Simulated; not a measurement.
# Cu started on a Li site next to a Li vacancy in rocksalt LiCl, 63 atoms, charge −1

These are results of DFT, PBEsol, PAW, plane waves, not measurements.

Command:

```sh
dft run in.yaml --threads 8 --pin off --max-ram 118750MiB --runs-dir r --events-out ev --progress --plain --backend cuda --devices 0,
```

The input less its lattice and atoms:

```yaml
crystal:
  symmetry: { detect: false }
kpoints:
  mp_grid: { grid: [1, 1, 1], shift: [0.25, 0.25, 0.25] }
hamiltonian:
  xc: pbesol
total_charge: -1
scf:
  occupations: { method: fermi_dirac, width: 0.01 }
relax:
  f_tol: 0.03
  max_steps: 80
  escape_saddle: false
  adjacent_minimum: "off"
output:
  forces: true
  eigenvalues: true
  populations: true
  charged_corrections: { epsilon: 11 }
```

Start:

```
Cl Li Cu
1.0
    10.13271    0.00000    0.00000
     0.00000   10.13271    0.00000
     0.00000    0.00000   10.13271
Cl Li Cu
32 30 1
Direct
  0.24908 0.99793 0.99916
  0.25315 0.99751 0.50160
  0.24910 0.50026 0.00139
  0.25028 0.50224 0.49846
  0.75706 0.00426 0.99841
  0.75099 0.99973 0.49716
  0.75015 0.50316 0.00081
  0.74808 0.49676 0.49914
  0.99730 0.25189 0.99860
  0.00275 0.25120 0.50312
  0.00164 0.74999 0.99906
  0.99958 0.75196 0.49719
  0.50094 0.25207 0.00182
  0.50287 0.25183 0.49993
  0.50085 0.75102 0.99355
  0.50078 0.75208 0.50478
  0.00122 0.99642 0.24862
  0.99878 0.99991 0.74744
  0.99741 0.50085 0.24982
  0.99807 0.49843 0.75454
  0.50179 0.00350 0.24904
  0.50075 0.99825 0.74956
  0.50275 0.50097 0.24930
  0.49920 0.50095 0.75090
  0.25031 0.24751 0.24865
  0.24979 0.24978 0.74900
  0.25312 0.75098 0.24901
  0.24964 0.74879 0.75151
  0.74889 0.24853 0.24775
  0.75374 0.25201 0.74872
  0.74819 0.75120 0.24675
  0.74949 0.75004 0.74775
  0.00028 0.99981 0.99862
  0.00002 0.00032 0.49736
  0.00038 0.50207 0.99996
  0.99846 0.50038 0.49892
  0.49724 0.00060 0.00008
  0.49841 0.99982 0.49681
  0.49787 0.50049 0.99926
  0.25000 0.24853 0.99704
  0.24779 0.74634 0.00196
  0.24897 0.75070 0.50291
  0.75091 0.25178 0.00026
  0.75112 0.25243 0.49929
  0.75169 0.75021 0.99716
  0.75091 0.75004 0.49751
  0.25070 0.00019 0.25351
  0.25034 0.00272 0.75098
  0.24993 0.50098 0.25042
  0.25039 0.49655 0.74932
  0.74599 0.99990 0.25089
  0.75172 0.99732 0.75151
  0.75078 0.50598 0.25110
  0.74985 0.50099 0.75087
  0.99690 0.24788 0.24934
  0.00196 0.25182 0.75292
  0.99864 0.75040 0.25009
  0.99984 0.74809 0.75163
  0.49990 0.25026 0.24840
  0.50204 0.25136 0.74830
  0.50132 0.74900 0.24985
  0.50455 0.75131 0.74878
  0.50168 0.49905 0.49994
```

Steps:

```csv
step,energy less the first (eV),largest force component (eV/Å)
start,0.000,0.419
1,-0.259,0.168
2,-0.312,0.107
3,-0.331,0.084
4,-0.342,0.061
5,-0.346,0.049
6,-0.354,0.069
7,-0.363,0.049
8,-0.370,0.118
9,-0.382,0.136
10,-0.396,0.067
11,-0.402,0.028
12,-0.402,0.028
13,-0.405,0.030
14,-0.405,0.022
```

A structure on the way, about -0.31 eV from the start:

```xyz
63
Lattice="10.1327 0.0000 0.0000 0.0000 10.1327 0.0000 0.0000 0.0000 10.1327" Properties=species:S:1:pos:R:3 pbc="T T T"
Cl    2.5298   10.1029   10.1217
Cl    2.5360   10.0234    5.0670
Cl    2.5414    5.0986    0.0001
Cl    2.5716    5.1711    5.0498
Cl    7.6116   10.1245   10.1290
Cl    7.5953   10.1055    5.0632
Cl    7.6035    5.0842   10.1292
Cl    7.5859    5.0990    5.0613
Cl   10.0992    2.5388   10.1290
Cl   10.0218    2.5388    5.0636
Cl   10.1254    7.5996   10.1326
Cl   10.1047    7.5938    5.0575
Cl    5.0976    2.5343   10.1315
Cl    5.1618    2.5558    5.0536
Cl    5.0831    7.6051   10.1201
Cl    5.1059    7.5895    5.0738
Cl   10.1269   10.1164    2.5213
Cl   10.1170   10.1217    7.6000
Cl   10.1248    5.0854    2.5211
Cl   10.1292    5.0834    7.6033
Cl    5.0789   10.1269    2.5140
Cl    5.0817   10.1310    7.6088
Cl    5.0891    5.0833    2.5183
Cl    5.0854    5.0808    7.5992
Cl    2.5295    2.5341    2.4140
Cl    2.5375    2.5439    7.7085
Cl    2.5499    7.6046    2.4980
Cl    2.5310    7.5976    7.6242
Cl    7.6028    2.5342    2.4952
Cl    7.6003    2.5436    7.6219
Cl    7.5932    7.6041    2.5234
Cl    7.6091    7.6009    7.6048
Li   10.1266    0.0079   10.1297
Li    0.0338    0.0477    5.0629
Li    0.0167    5.0623   10.1175
Li    0.0634    5.0072    5.0456
Li    5.0296    0.0048   10.1263
Li    5.0015    0.0389    5.0548
Li    5.0553    5.0564   10.1211
Li    2.5394    2.5300   10.1300
Li    2.5238    7.5900   10.1322
Li    2.5363    7.5967    5.0845
Li    7.6062    2.5260    0.0030
Li    7.5958    2.5604    5.0701
Li    7.5991    7.5872   10.1300
Li    7.6037    7.6134    5.0685
Li    2.5251    0.0582    2.5925
Li    2.5372    0.0627    7.5534
Li    2.5455    5.0249    2.5800
Li    2.5573    5.0148    7.5333
Li    7.5759    0.0183    2.5579
Li    7.6086    0.0025    7.6043
Li    7.6048    5.0857    2.5401
Li    7.6069    5.0562    7.5935
Li    0.0368    2.5316    2.5741
Li    0.0425    2.5484    7.5591
Li    0.0100    7.6121    2.5517
Li    0.0255    7.6013    7.6021
Li    5.0209    2.5344    2.5575
Li    5.0270    2.5487    7.5265
Li    5.0582    7.5804    2.5443
Li    5.0812    7.6129    7.5864
Cu    5.0766    5.0303    5.0565
```

End:

```xyz
63
Lattice="10.1327 0.0000 0.0000 0.0000 10.1327 0.0000 0.0000 0.0000 10.1327" Properties=species:S:1:pos:R:3 pbc="T T T"
Cl    2.5483    0.0083   10.1017
Cl    2.5415   10.0889    5.0556
Cl    2.5338    5.1119   10.1240
Cl    2.4237    5.2359    5.0122
Cl    7.6235    0.0063   10.1122
Cl    7.6311   10.1268    5.0492
Cl    7.6096    5.0881   10.1030
Cl    7.6686    5.0908    5.0574
Cl    0.0084    2.5493   10.1014
Cl   10.0874    2.5432    5.0550
Cl    0.0061    7.6241   10.1134
Cl   10.1274    7.6275    5.0496
Cl    5.1122    2.5343   10.1243
Cl    5.2334    2.4230    5.0110
Cl    5.0879    7.6101   10.1016
Cl    5.0914    7.6689    5.0577
Cl    0.0167    0.0168    2.5039
Cl    0.0222    0.0230    7.5919
Cl    0.0059    5.0901    2.5021
Cl   10.1313    5.0875    7.6038
Cl    5.0897    0.0060    2.4993
Cl    5.0876   10.1325    7.6061
Cl    5.0768    5.0762    2.4648
Cl    5.0914    5.0935    7.6142
Cl    2.5569    2.5576    2.4298
Cl    2.5836    2.5850    7.6524
Cl    2.5457    7.6306    2.4908
Cl    2.5454    7.6124    7.6035
Cl    7.6318    2.5469    2.4903
Cl    7.6133    2.5463    7.6037
Cl    7.6146    7.6144    2.5040
Cl    7.6163    7.6162    7.5912
Li    0.0273    0.0285   10.1211
Li    0.0614    0.0615    5.0415
Li   10.1270    5.0769    0.0062
Li   10.0822    5.0194    5.0416
Li    5.0754   10.1272    0.0061
Li    5.0200   10.0806    5.0415
Li    5.0718    5.0721    0.0581
Li    2.5500    2.5494   10.1237
Li    2.5531    7.6368   10.1261
Li    2.5857    7.6798    5.0421
Li    7.6377    2.5534   10.1263
Li    7.6788    2.5862    5.0413
Li    7.6083    7.6081   10.1187
Li    7.5786    7.5776    5.0430
Li    2.5592    0.0843    2.5781
Li    2.5486    0.0854    7.5218
Li    2.5828    5.0361    2.5403
Li    2.4455    5.1039    7.6631
Li    7.6118    0.0259    2.5385
Li    7.6285    0.0177    7.5578
Li    7.5606    5.0702    2.5783
Li    7.6173    5.0736    7.5261
Li    0.0836    2.5597    2.5771
Li    0.0838    2.5490    7.5218
Li    0.0254    7.6130    2.5392
Li    0.0187    7.6281    7.5579
Li    5.0361    2.5826    2.5392
Li    5.1045    2.4465    7.6624
Li    5.0688    7.5587    2.5781
Li    5.0743    7.6183    7.5260
Cu    4.2303    4.2285    5.6920
```

Self-consistency was reached.

Time: 25 s of wall time on one NVIDIA GB300 with 8 processor threads, on a host shared with other runs; peak host memory 1.8 GiB.

Q: How much energy did the relaxation gain, and which atom moved most?

A: 0.41 eV in 14 steps, from a start with small random displacements; atom 63 (Cu) moved 1.34 Å, the median atom 0.06 Å (drift of the whole cell removed).

The one k point has no symmetry partners, which can distort the end along one axis.
